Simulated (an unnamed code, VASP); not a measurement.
# Ta2S: VASP beside the unnamed code

File INCAR:

```
ALGO = Normal
EDIFF = 1E-6
ENCUT = 520
GGA = PE
ISIF = 2
ISMEAR = 0
LASPH = True
LCHARG = True
LELF = True
LREAL = False
LVHAR = True
LWAVE = False
NBANDS = 21
NELM = 80
PREC = Accurate
SIGMA = 0.1
```

KPOINTS

```
k-points
0
Gamma
  6 6 4
```

Contents of POSCAR:

```
Ta2S
1.0
    3.0373784600      0.0000000000      0.0000000000
    0.0000000000      3.0373784600      0.0000000000
    0.0000000000      0.0000000000      6.4513241700
Ta S
2 1
Direct
    0.5000000000      0.5000000000      0.2581989100
    0.5000000000      0.5000000000      0.7418010900
    0.5000000000      0.5000000000      0.5000000000
```

Input for the unnamed code:

```yaml
crystal:
  lattice:
    - [3.03737846, 0.0, 0.0]
    - [0.0, 3.03737846, 0.0]
    - [0.0, 0.0, 6.45132417]
  atoms:
    - { symbol: Ta, position: [0.5, 0.5, 0.25819891] }
    - { symbol: Ta, position: [0.5, 0.5, 0.74180109] }
    - { symbol: S, position: [0.5, 0.5, 0.5] }
basis:
  ecutwfc: 420
kpoints:
  mp_grid: { grid: [6, 6, 4] }
hamiltonian:
  xc: pbe
scf:
  occupations: { method: gaussian, width: 0.1 }
  lower_state_search: "off"
output:
  forces: true
  stress: true
  eigenvalues: true
```

Alike in both runs: task single point; functional PBE; k mesh 6 × 6 × 4; occupations gaussian, width 0.1 eV; no spin polarisation.

```csv
,VASP,unnamed code
version,VASP 6.6.1,unnamed code
potentials or method,"VASP PAW PBE potentials, release 64 (Ta_pv, S)","scalar-relativistic, plane waves, PAW"
plane-wave cutoff (eV),520,420
valence electrons in the cell,28,32
```

|  | VASP | unnamed code | unnamed code less VASP |
| --- | --- | --- | --- |
| gap on the k mesh at the Fermi level (eV) | none | none | - |
| rms of the force components (eV/Å) | 28.261 | 28.076 | -0.1851 |

Atom by atom the forces differ by 0.185 eV/Å (rms over components). A gap of «none» marks a metal or a gap that the smearing closes. The two sets of potentials don't hold the same shells in valence.

Caveats: forces of over 1 eV/Å show positions far from the minimum, so gaps and moduli don't describe the material at rest. Spin-orbit coupling is left out, which matters for the levels of Ta.

Cost of the runs:

|  | VASP | unnamed code |
| --- | --- | --- |
| wall time | not given | 2.3 s |
| run on | 1 core | 1 thread |
| processor | Intel Xeon 6975P-C (Granite Rapids) | Arm Neoverse V2 |
| launch command | `mpirun -np 1 vasp_std > vasp.out` | `dft run input.yaml --threads 1 --pin off --max-ram 2048MiB --backend cpu --events-out ev --progress --plain --runs-dir out` |

Each run was timed once on a shared host, so it is rough. A time includes anything else that the run computed. The unnamed code was a development build. These times show the scale of the cost.
